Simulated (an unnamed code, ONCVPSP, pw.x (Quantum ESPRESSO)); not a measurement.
## From atom to crystal: ONCV potential for Au (Z = 79)

ONCVPSP 4.0.1.1 (patched build) input, shortened (lines: element, Z, core and valence counts, functional; n l f; lmax; l rc ep ncon nbas qcut; lloc lpopt rc5 dvloc0; l nproj debl; icmod fcfact rcfact), PBEsol, scalar-relativistic:

```
  Au 79.00   10    4  -116133      upf
    1    0    2.00
    2    0    2.00
    2    1    6.00
    3    0    2.00
    3    1    6.00
    3    2   10.00
    4    0    2.00
    4    1    6.00
    4    2   10.00
    4    3   14.00
    5    0    2.00
    5    1    6.00
    5    2   10.00
    6    0    1.00
    2
    0    1.65    0.00    4    9    6.50
    1    1.70    0.00    5   10    8.50
    2    1.85    0.00    4    8    8.50
    4    5    1.10   -1.00
    0    2    1.50
    1    2    3.00
    2    2    2.30
    0    0.00    0.00
```

Crystal test: fcc Au in pw.x 7.5, no spin, 14³ k-points, Fermi–Dirac smearing 0.01 Ry, cutoffs 70/280 Ry. The reference is all-electron LAPW (unnamed code) with the same functional, mesh and smearing; V0 and B0 come from Birch–Murnaghan fits to the pressures at five volumes. Errors are pseudo minus all-electron; Δ is the rms difference of the E(V) curves that follow from these fits, minima aligned, over ±6 % about the mean V0. Mesh and smearing are coarse, so the numbers serve the comparison and aren't converged zero-temperature values; the lattice is a test structure that the element need not adopt.

All-electron: a0 = 4.083 Å (V0 = 17.02 Å³/atom), B0 = 175.2 GPa.

Problem. How far does the potential miss the all-electron equation of state?

Solution. mean pressure error (GPa): -1.55; a0 (Å): 4.071; a0 error (%): -0.30; B0 error (%): +1.5; Δ (meV/atom): 5.9.

```json
{"V (Å³/atom)": "16.240", "P all-electron (GPa)": "9.36", "P pseudo (GPa)": "7.46"}
{"V (Å³/atom)": "16.668", "P all-electron (GPa)": "3.84", "P pseudo (GPa)": "2.14"}
{"V (Å³/atom)": "17.095", "P all-electron (GPa)": "-0.81", "P pseudo (GPa)": "-2.33"}
{"V (Å³/atom)": "17.522", "P all-electron (GPa)": "-4.72", "P pseudo (GPa)": "-6.10"}
{"V (Å³/atom)": "17.950", "P all-electron (GPa)": "-8.01", "P pseudo (GPa)": "-9.25"}
```

Problem. At the middle volume, how do free energy and pressure move when the wave cutoff is lowered (ecutrho kept at four times it)?

Solution.

```csv
cutoff (Ry),shift of F (meV/atom),shift of P (GPa)
32,+3077.6,-112.43
42,+544.3,-24.16
56,+38.6,-2.83
```

Input at the middle volume:

```
&control
  calculation='scf', prefix='x', pseudo_dir='./', outdir='./tmp', tstress=.true., disk_io='low'
/
&system
  ibrav=0, nat=1, ntyp=1, ecutwfc=70, ecutrho=280, nbnd=18,
  occupations='smearing', smearing='fd', degauss=0.01
/
&electrons
  conv_thr=1e-09, mixing_beta=0.4, electron_maxstep=70
/
ATOMIC_SPECIES
Au 1.0 Au.UPF
CELL_PARAMETERS angstrom
  0.00000000 2.04462203 2.04462203
  2.04462203 0.00000000 2.04462203
  2.04462203 2.04462203 0.00000000
ATOMIC_POSITIONS crystal
Au 0.0000 0.0000 0.0000
K_POINTS automatic
14 14 14 0 0 0
```

```bash
pw.x < Au.scf.in > Au.scf.out
```

Lines of the output:

```
Message from routine setup:
     using ibrav=0 with symmetry is DISCOURAGED, use correct ibrav instead
     lattice parameter (alat)  =       5.4642  a.u.
     unit-cell volume          =     115.3628 (a.u.)^3
     number of electrons       =        19.00
     number of Kohn-Sham states=           18
     kinetic-energy cutoff     =      70.0000  Ry
     charge density cutoff     =     280.0000  Ry
     scf convergence threshold =      1.0E-09
     Exchange-correlation= PBESOL
     number of k points=   104  Fermi-Dirac smearing, width (Ry)=  0.0100
     iteration #  1     ecut=    70.00 Ry     beta= 0.40
     total energy              =    -274.86646162 Ry
     estimated scf accuracy    <       0.07131597 Ry
     iteration #  2     ecut=    70.00 Ry     beta= 0.40
     total energy              =    -274.87834293 Ry
     estimated scf accuracy    <       0.00200029 Ry
     iteration #  3     ecut=    70.00 Ry     beta= 0.40
     total energy              =    -274.87824253 Ry
     estimated scf accuracy    <       0.00060302 Ry
     iteration #  4     ecut=    70.00 Ry     beta= 0.40
     total energy              =    -274.87828501 Ry
     estimated scf accuracy    <       0.00000909 Ry
     iteration #  5     ecut=    70.00 Ry     beta= 0.40
     total energy              =    -274.87828753 Ry
     estimated scf accuracy    <       0.00000303 Ry
     iteration #  6     ecut=    70.00 Ry     beta= 0.40
     total energy              =    -274.87828776 Ry
     estimated scf accuracy    <          9.8E-09 Ry
     iteration #  7     ecut=    70.00 Ry     beta= 0.40
     total energy              =    -274.87828777 Ry
     estimated scf accuracy    <          1.4E-09 Ry
     iteration #  8     ecut=    70.00 Ry     beta= 0.40
     the Fermi energy is    20.3018 ev
!    total energy              =    -274.87828777 Ry
     estimated scf accuracy    <          1.8E-10 Ry
     smearing contrib. (-TS)   =      -0.00141325 Ry
     The total energy is F=E-TS. E is the sum of the following terms:
     one-electron contribution =     -88.31636647 Ry
     hartree contribution      =      52.86728685 Ry
     xc contribution           =     -25.24154909 Ry
     ewald contribution        =    -214.18624582 Ry
     convergence has been achieved in   8 iterations
          total   stress  (Ry/bohr**3)                   (kbar)     P=      -23.34
```

The run at the middle volume (104 k-points, 8 iterations) took about 17 s on one core of a shared host (Intel(R) Xeon(R) Gold 6455B, 64 threads, 503 GiB, load 20).
